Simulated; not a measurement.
All numbers below come from DFT PBE, scalar-relativistic, plane waves, PAW. Settings: cutoff 420 eV, Γ-centred meshes spaced at most about 0.3 Å⁻¹, and about 0.25 Å⁻¹ or finer for metals (2π included), Gaussian smearing. No spin polarisation.

Temperature and zero-point effects are left out.

Problem. Order these relaxed structures of Be3ZnSe by energy, lowest first, with the energy over the lowest of them.
A.

```
Be Zn Se
1.0
     3.66218    0.00000    0.00000
    -1.83109    3.17154    0.00000
     0.00000    0.00000   11.97194
Be Zn Se
6 2 2
Cartesian
  1.8311 1.0572 1.0576
  1.8311 1.0572 5.7557
  1.8311 1.0572 8.2017
  0.0000 0.0000 4.2942
  0.0000 0.0000 8.7627
  0.0000 2.1144 7.6255
  0.0000 0.0000 6.5675
  0.0000 2.1144 9.8772
  1.8311 1.0572 3.3989
  0.0000 2.1144 0.3919
```

B.

```
Be Zn Se
1.0
     3.79682    0.00000    0.00000
     0.00000    5.76177    0.00000
     0.00000    0.00000    6.44579
Be Zn Se
6 2 2
Cartesian
  0.0000 1.1391 2.6593
  0.0000 4.6227 2.6593
  1.8984 1.7418 3.7865
  1.8984 4.0200 3.7865
  1.8984 0.0000 2.5666
  0.0000 2.8809 3.8792
  0.0000 0.0000 0.5989
  1.8984 2.8809 5.8469
  1.8984 0.0000 5.4539
  0.0000 2.8809 0.9919
```

Solution. A (0 meV/atom), B (155 meV/atom). Forms: A P3m1; B Pmmn. Counting Be or Zn atoms around Se (for each partner element, those within 1.25 times its shortest distance or 1.15 times the sum of covalent radii, where it is the nearest in units of that sum or under 1.3; a slash parts the counts of unlike sites): A has Se 4/5; B has Se 7. Both come from invented guesses.

Cells relaxed within their symmetry can be saddle points. Some structure types and database cells were kept out of the candidates from the start, so a known form may be missing.
